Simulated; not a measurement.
# ZnS: how well frozen cores do

Aim: solve ZnS at one geometry with all-electron LAPW, PAW with frozen cores and datasets made for this crystal, and see where they agree.

Program: an electronic-structure code. Level of theory: DFT PBEsol, scalar-relativistic. These are calculated values, not measurements.

**1. The starting structure**

It takes space group P6_3mc (No. 186, hexagonal). The conventional cell has a = 3.811 Å, b = 3.811 Å, c = 6.234 Å, α = 90.00°, β = 90.00°, γ = 120.00°. Zn (site symmetry 3m) has 4 S at 2.31 to 2.40 Å in its first shell of neighbours. S (site symmetry 3m) has 4 Zn at 2.31 to 2.40 Å in its first shell of neighbours.

Structure file:

```cif
data_structure
_symmetry_space_group_name_H-M 'P 1'
_symmetry_Int_Tables_number 1
_cell_length_a 3.8110
_cell_length_b 3.8110
_cell_length_c 6.2340
_cell_angle_alpha 90.000
_cell_angle_beta 90.000
_cell_angle_gamma 120.000
_cell_volume 78.41
loop_
_atom_site_label
_atom_site_type_symbol
_atom_site_fract_x
_atom_site_fract_y
_atom_site_fract_z
_atom_site_occupancy
Zn1 Zn 0.33333 0.66667 0.00000 1
Zn2 Zn 0.66667 0.33333 0.50000 1
S1 S 0.33333 0.66667 0.38500 1
S2 S 0.66667 0.33333 0.88500 1
```

The structure is an experimental refinement, used without relaxation.

Atoms are numbered in the order of the input: Zn1, Zn2, S3, S4.

**2. All-electron LAPW**

input.yaml reads:

```yaml
crystal:
  lattice:
    - [3.8109987816, 0.0, 0.0]
    - [-1.9054993908, 3.3004217586, 0.0]
    - [0.0, 0.0, 6.234]
  atoms:
    - { symbol: Zn, position: [0.3333333333, 0.6666666667, 0.0] }
    - { symbol: Zn, position: [0.6666666667, 0.3333333333, 0.5] }
    - { symbol: S, position: [0.3333333333, 0.6666666667, 0.385] }
    - { symbol: S, position: [0.6666666667, 0.3333333333, 0.885] }
kpoints:
  mp_grid: { grid: [8, 8, 5] }
  band_path:
    path:
      - [0.0, 0.0, 0.0]
      - [0.5, 0.0, 0.0]
      - [0.3333333333, 0.3333333333, 0.0]
      - [0.0, 0.0, 0.0]
      - [0.0, 0.0, 0.5]
      - [0.5, 0.0, 0.5]
      - [0.3333333333, 0.3333333333, 0.5]
      - [0.0, 0.0, 0.5]
      - [0.5, 0.0, 0.5]
    npoints: 14
scf:
  occupations: { method: fermi_dirac, width: 0.03 }
hamiltonian:
  xc: pbesol
  pseudopotentials: { kind: all_electron, lapw: { basis_error: 0.001 } }
output:
  forces: true
  stress: true
  eigenvalues: true
  populations: true
  dos: { projected: true, de: 0.2, e_range: [-14, 8] }
```

Run with:

```bash
$ dft run input.yaml --threads 1 --pin off --max-ram 4096MiB --backend cpu --events-out ev --progress --plain --runs-dir out
```

**3. PAW with frozen cores**

Edit input.yaml of step 2 so:

```diff
@@ -28,3 +28,3 @@
   xc: pbesol
-  pseudopotentials: { kind: all_electron, lapw: { basis_error: 0.001 } }
+  pseudopotentials: { kind: paw }
 output:
@@ -33,3 +33,9 @@
   eigenvalues: true
+  efg: { contact_densities: true }
   populations: true
+  bader: true
   dos: { projected: true, de: 0.2, e_range: [-14, 8] }
+  write_density: true
+  write_potential: true
+  elf: true
+  volumetric_format: npy
```

**4. Datasets made for this crystal**

Edit input.yaml of step 3 so:

```diff
@@ -23,3 +23,3 @@
       - [0.5, 0.0, 0.5]
-    npoints: 14
+    npoints: 8
 scf:
@@ -28,3 +28,3 @@
   xc: pbesol
-  pseudopotentials: { kind: paw }
+  pseudopotentials: { kind: all_electron, datasets: crystal }
 output:
@@ -34,8 +34 @@
   efg: { contact_densities: true }
-  populations: true
-  bader: true
-  dos: { projected: true, de: 0.2, e_range: [-14, 8] }
-  write_density: true
-  write_potential: true
-  elf: true
-  volumetric_format: npy
```

(Steps that only read results are left out.)

What does the calculation give? Wanted: pressure; gap; largest force; Bader charges; highest ELF.

As calculated:

| quantity | value |
| --- | --- |
| pressure | LAPW -1.28, PAW -1.29, crystal datasets -1.28 GPa |
| gap (LAPW) | 2.11 eV, direct at Γ |
| largest force | LAPW 0.306, PAW 0.306, crystal datasets 0.306 eV/Å |
| Bader charges (PAW) | Zn1 +0.86, S3 -0.86 e |
| highest ELF (PAW) | 0.89, 0.85 Å from S |

In words: The pressure of -1.3 GPa pushes the cell to shrink, with the atoms held in place. A gap opens: 2.11 eV, direct at Γ. It is the Kohn-Sham gap of a semilocal functional, which mostly lies below the gap found in experiment. Measured gap of ZnS: 3.911 eV (direct; 4 K; a printed reference work, monograph). This calculation gives 2.11 eV (-46.0 %). Semilocal functionals fall short of gaps. The calculation has no temperature and no excitons. The top eV of the valence band is mostly S 3p (90 % of the projected weight). The projection holds only the free atom's occupied shells (Zn 4s, Zn 3d, S 3s, S 3p in this range). The field gradient at Zn1, the largest by crystal datasets, is 1.79 by PAW and 1.78 by crystal datasets (10²¹ V/m²), within 5 %. In pressure, PAW differs from LAPW by less than 0.01 GPa and less than 0.01 eV in the gap. The forces differ by at most 1 meV/Å in a component, on a largest force of 0.306 eV/Å.

**Sources of the measured values.**

From a printed reference work, monograph, for a bulk crystal of ZnS at 4 K: band gap 3.911 eV (direct).

Cost: 3 timed runs behind this (inputs of 4 atoms) needed 13 to 66 s of wall time each, on one thread of AMD EPYC 9R45 (Zen 5) or Intel Xeon Platinum 8259CL (Skylake/Cascade Lake). The hosts were shared, and the program was a development build.
